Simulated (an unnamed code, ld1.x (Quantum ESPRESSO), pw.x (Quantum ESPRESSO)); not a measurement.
From atom to crystal: TM potential for Hf (Z = 72)

```
Element                 : Hf (Z = 72)
Generator               : ld1.x (Quantum ESPRESSO) 7.5
Type                    : norm-conserving Troullier–Martins (Kleinman–Bylander form)
Functional              : PBE
Relativity              : scalar-relativistic
Frozen core             : [Xe] 4f14
Valence charge          : 4
Reference configuration : 5d2 6s2 6p0
Partial waves           : 6p (bound, empty): rc 3.30 bohr; 5d (bound): rc 2.30 bohr; 6s (bound): rc 3.10 bohr
Local potential         : the s channel
Core correction         : none
```

Crystal test: fcc Hf in pw.x 7.5, no spin, 13³ k-points, Fermi–Dirac smearing 0.01 Ry, cutoffs 40/160 Ry. The reference is all-electron LAPW (unnamed code) with the same functional, mesh and smearing; V0 and B0 come from Birch–Murnaghan fits to the pressures at five volumes. Errors are pseudo minus all-electron; Δ is the rms difference of the E(V) curves that follow from these fits, minima aligned, over ±6 % about the mean V0. Mesh and smearing are coarse, so the numbers serve the comparison and aren't converged zero-temperature values; the lattice is a test structure that the element need not adopt.

All-electron: a0 = 4.490 Å (V0 = 22.63 Å³/atom), B0 = 101.6 GPa.

Task: How far does the potential miss the all-electron equation of state?

Result: mean pressure error (GPa): +3.78; a0 (Å): 4.546; a0 error (%): +1.24; B0 error (%): -5.0; Δ (meV/atom): 18.4. The largest radius (3.30 bohr) exceeds half the bond length (3.00 bohr), so the spheres overlap, which is one possible source of error among others. This is a poor potential for the solid.

```json
{"V (Å³/atom)": "21.547", "P all-electron (GPa)": "5.40", "P pseudo (GPa)": "9.54"}
{"V (Å³/atom)": "22.114", "P all-electron (GPa)": "2.43", "P pseudo (GPa)": "6.38"}
{"V (Å³/atom)": "22.681", "P all-electron (GPa)": "-0.23", "P pseudo (GPa)": "3.54"}
{"V (Å³/atom)": "23.248", "P all-electron (GPa)": "-2.62", "P pseudo (GPa)": "0.98"}
{"V (Å³/atom)": "23.815", "P all-electron (GPa)": "-4.76", "P pseudo (GPa)": "-1.33"}
```

Task: At the middle volume, how do free energy and pressure move when the wave cutoff is lowered (ecutrho kept at four times it)?

Result:

```
cutoff (Ry)  shift of F (meV/atom)  shift of P (GPa)
         18                 +478.5            -11.03
         24                  +41.4             -1.93
         32                   +0.5             -0.02
```

The run at the middle volume (84 k-points, 8 iterations) took about 4 s on one core of a shared host (Neoverse-V2, 96 threads, 742 GiB, load 43).
